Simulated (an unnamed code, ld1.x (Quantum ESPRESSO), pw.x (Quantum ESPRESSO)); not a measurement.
**Equation-of-state test of one TM potential (B)**

B (Z = 5), norm-conserving Troullier–Martins (Kleinman–Bylander form), made with ld1.x (Quantum ESPRESSO) 7.5 (PBE, scalar-relativistic). Core [He], reference 2s2 2p1. Waves: 2s (bound): rc 1.82 bohr; 3d channel at 0.3 Ry: rc 2.75 bohr; 2p (bound): rc 3.35 bohr. Local part: the p channel. Core correction: a·sin(br)/r model core inside 0.95 bohr.

Atomic tests: cutoffs needed: 15 Ry and 35 Ry (the cutoffs (Ry, on a coarse ladder) from which the occupation-weighted sum of valence levels, in a spherical-Bessel basis at the reference potential, stays within 10 and 1 mRy of its value at 400 Ry); ghost test: no extra level below or beside the all-electron valence levels (s, d, p, f tested) (spherical-Bessel basis up to 400 Ry, 20 bohr box); largest excitation error: +388 meV (all-electron minus pseudo) for 2s1 2p0, out of 7 test configurations.

Crystal test: sc B in pw.x 7.5, no spin, 17³ k-points, Fermi–Dirac smearing 0.01 Ry, cutoffs 50/200 Ry. The reference is all-electron LAPW (unnamed code) with the same functional, mesh and smearing; V0 and B0 come from Birch–Murnaghan fits to the pressures at five volumes. Errors are pseudo minus all-electron; Δ is the rms difference of the E(V) curves that follow from these fits, minima aligned, over ±6 % about the mean V0. Mesh and smearing are coarse, so the numbers serve the comparison and aren't converged zero-temperature values; the lattice is a test structure that the element need not adopt.

All-electron: a0 = 1.886 Å (V0 = 6.71 Å³/atom), B0 = 233.9 GPa.

Problem. How far does the potential miss the all-electron equation of state?

Solution. mean pressure error (GPa): +35.93. The pressure does not cross zero within the volumes sampled, so no fit is given. The largest radius (3.35 bohr) exceeds half the bond length (1.78 bohr), so the spheres overlap, which is one possible source of error among others. This is a poor potential for the solid.

```csv
V (Å³/atom),P all-electron (GPa),P pseudo (GPa)
6.385,12.58,51.12
6.553,5.67,42.54
6.721,-0.49,35.13
6.889,-5.97,28.70
7.057,-10.85,23.11
```

Problem. At the middle volume, how do free energy and pressure move when the wave cutoff is lowered (ecutrho kept at four times it)?

Solution.

```json
{"cutoff (Ry)": "22", "shift of F (meV/atom)": "+14.9", "shift of P (GPa)": "-0.23"}
{"cutoff (Ry)": "30", "shift of F (meV/atom)": "+12.0", "shift of P (GPa)": "-0.26"}
{"cutoff (Ry)": "40", "shift of F (meV/atom)": "+3.4", "shift of P (GPa)": "-0.37"}
```

The 8 pw.x runs together took about 15 s on one core of a shared server CPU.
